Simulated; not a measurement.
**TaS3 (element-swapped structure): how the settings move a single-point run**

How sensitive is a single-point run of TaS3 (element-swapped structure) to its settings? A reference run comes first, then four runs with altered input.

Computed with an electronic-structure code (reference: DFT r2SCAN, plane waves, PAW, scalar-relativistic, no spin polarisation, unless a step's input says otherwise).

## 1. Starting point

The structure is monoclinic, space group C2/m (No. 12). The conventional cell has a = 5.694 Å, b = 9.109 Å, c = 5.890 Å, α = 90.00°, β = 108.13°, γ = 90.00°. Ta (site symmetry 2) is surrounded by 6 S at 2.25 to 2.37 Å and 1 Ta at 2.58 Å. Around S (site symmetry 1) lie 2 Ta at 2.29 to 2.37 Å. Around S (site symmetry m) lie 2 Ta at 2.25 Å.

Coordinates:

```cif
data_structure
_symmetry_space_group_name_H-M 'C2/m'
_symmetry_Int_Tables_number 12
_cell_length_a 5.6942
_cell_length_b 9.1087
_cell_length_c 5.8897
_cell_angle_alpha 90.000
_cell_angle_beta 108.132
_cell_angle_gamma 90.000
_cell_volume 290.31
loop_
_atom_site_label
_atom_site_type_symbol
_atom_site_symmetry_multiplicity
_atom_site_Wyckoff_symbol
_atom_site_fract_x
_atom_site_fract_y
_atom_site_fract_z
_atom_site_occupancy
Ta1 Ta 4 g 0.50000 0.35830 0.00000 1
S1 S 8 j 0.72100 0.83000 0.22300 1
S2 S 4 i 0.26600 0.00000 0.27400 1
```

## 2. The reference run

input.yaml reads:

```yaml
crystal:
  lattice:
    - [2.8471, 4.554332, 0.0]
    - [2.8471, -4.554332, 0.0]
    - [3.861307, 0.0, -5.59729]
  atoms:
    - { symbol: Ta, position: [0.1417, 0.8583, 0.0] }
    - { symbol: Ta, position: [0.8583, 0.1417, 0.0] }
    - { symbol: S, position: [0.672, 0.332, 0.777] }
    - { symbol: S, position: [0.668, 0.328, 0.223] }
    - { symbol: S, position: [0.328, 0.668, 0.223] }
    - { symbol: S, position: [0.332, 0.672, 0.777] }
    - { symbol: S, position: [0.008, 0.008, 0.726] }
    - { symbol: S, position: [0.992, 0.992, 0.274] }
  symmetry: { tolerance: 0.0003 }
kpoints:
  mp_grid: { grid: [4, 4, 3], shift: [0, 0, 0] }
magnetization:
  spin_polarized: false
scf:
  occupations: { method: fermi_dirac }
hamiltonian:
  pseudopotentials: { kind: paw }
  xc: r2scan
basis:
  ecutwfc: 500
output:
  forces: true
  stress: true
  eigenvalues: true
```

Launch:

```
dft run input.yaml --threads 1 --pin off --max-ram 2560MiB --backend cpu --events-out ev --progress --plain --runs-dir out
```

## 3. Variant: lower_state_search light, preconditioner none, hubbard.sites [{species: Ta, l: d, u_eff: 5.0}], hubbard.double_counting amf

Changes to input.yaml since step 2:

```diff
@@ -21,2 +21,4 @@
   occupations: { method: fermi_dirac }
+  lower_state_search: light
+  mixing: { preconditioner: none }
 hamiltonian:
@@ -24,2 +26,3 @@
   xc: r2scan
+  hubbard: { sites: [{ species: Ta, l: d, u_eff: 5.0 }], double_counting: amf }
 basis:
```

## 4. Changing settings: dispersion d3bjatm

Changes to input.yaml since step 2:

```diff
@@ -24,2 +24,3 @@
   xc: r2scan
+  dispersion: d3bjatm
 basis:
```

## 5. Changed: dr2_threshold 1.0e-05

Changes to input.yaml since step 2:

```diff
@@ -21,2 +21,3 @@
   occupations: { method: fermi_dirac }
+  convergence: { dr2_threshold: 1.0e-05 }
 hamiltonian:
```

## 6. Variant: ecutwfc 300 eV

Changes to input.yaml since step 2:

```diff
@@ -25,3 +25,3 @@
 basis:
-  ecutwfc: 500
+  ecutwfc: "300 eV"
 output:
@@ -30 +30,5 @@
   eigenvalues: true
+  write_density: true
+  write_potential: true
+  elf: true
+  volumetric_format: npy
```

Before running it: what results should come out? Wanted: for each run, ending; energy change; pressure; gap; force.

**Answer**, as computed:

| run | ending | energy change | pressure (GPa) | gap (eV) | force (eV/Å) | cycles | time |
| --- | --- | --- | --- | --- | --- | --- | --- |
| reference | converged | 0 | 31.0 | 0.00 | 5.72 | 8 | 18 s |
| 1: lower_state_search light, preconditioner none, hubbard.sites [{species: Ta, l: d, u_eff: 5.0}], hubbard.double_counting amf | converged | -31.4 meV/atom (U changed: no physical gain or loss) | 31.4 | 0.00 | 5.70 | 13 | 28 s |
| 2: dispersion d3bjatm | converged | -167.4 meV/atom (offset of the dispersion model) | 29.7 | 0.00 | 5.72 | 8 | 18 s |
| 3: dr2_threshold 1.0e-05 | converged | 0.0 meV/atom | 31.0 | 0.00 | 5.72 | 7 | 17 s |
| 4: ecutwfc 300 eV | converged | +16.9 meV/atom | 31.1 | 0.00 | 5.72 | 9 | 11 s |

Times don't compare one to one where runs were asked for different outputs or read a saved state (see the inputs); cycles may leave out searches for a lower state.

Residual by cycle in the longest SCF loop of each run; runs are numbered as in the table. The quantity is the density residual dr2, in eV.

| cycle | reference | run 1 | run 2 | run 3 | run 4 |
| --- | --- | --- | --- | --- | --- |
| 1 | 0.127 | 34.4 | 0.127 | 0.127 | 0.129 |
| 2 | 0.0458 | 65 | 0.0458 | 0.0458 | 0.0473 |
| 3 | 0.00235 | 8.16 | 0.00235 | 0.00235 | 0.00294 |
| 4 | 0.00101 | 12.5 | 0.00101 | 0.00101 | 0.00119 |
| 5 | 1.7e-4 | 4.51 | 1.7e-4 | 1.7e-4 | 2.2e-4 |
| 6 | 1.9e-5 | 0.857 | 1.9e-5 | 1.9e-5 | 2.9e-5 |
| 8 | 6.9e-8 | 0.00218 | 6.9e-8 | - | 1.4e-7 |
| 9 | - | 2.8e-4 | - | - | 3.5e-9 |
| 10 | - | 2.0e-5 | - | - | - |
| 11 | - | 6.0e-6 | - | - | - |
| 12 | - | 2.6e-7 | - | - | - |
| 13 | - | 7.4e-8 | - | - | - |

Of the converged runs whose energies compare with the reference's, «ecutwfc 300 eV» moves the energy most (+16.9 meV/atom). Run 4 ran under the cutoff that the potentials recommend, as the log warns, so basis error is mixed into its values. A changed U is a change of model: its shifts are not errors of convergence. The structure is not at rest: the sound run finds 31 GPa, so these are no properties of the relaxed crystal. 

The reference has limits of its own: its mesh is coarse for a cell with so small a gap or none; the structure is made up and not relaxed.

Cost: 5 timed runs behind this (inputs of 8 atoms) took 11 to 28 s of wall time each (median 18 s), on one thread of Arm Neoverse V1. The hosts were shared, so the times are rough. The program was a development build.
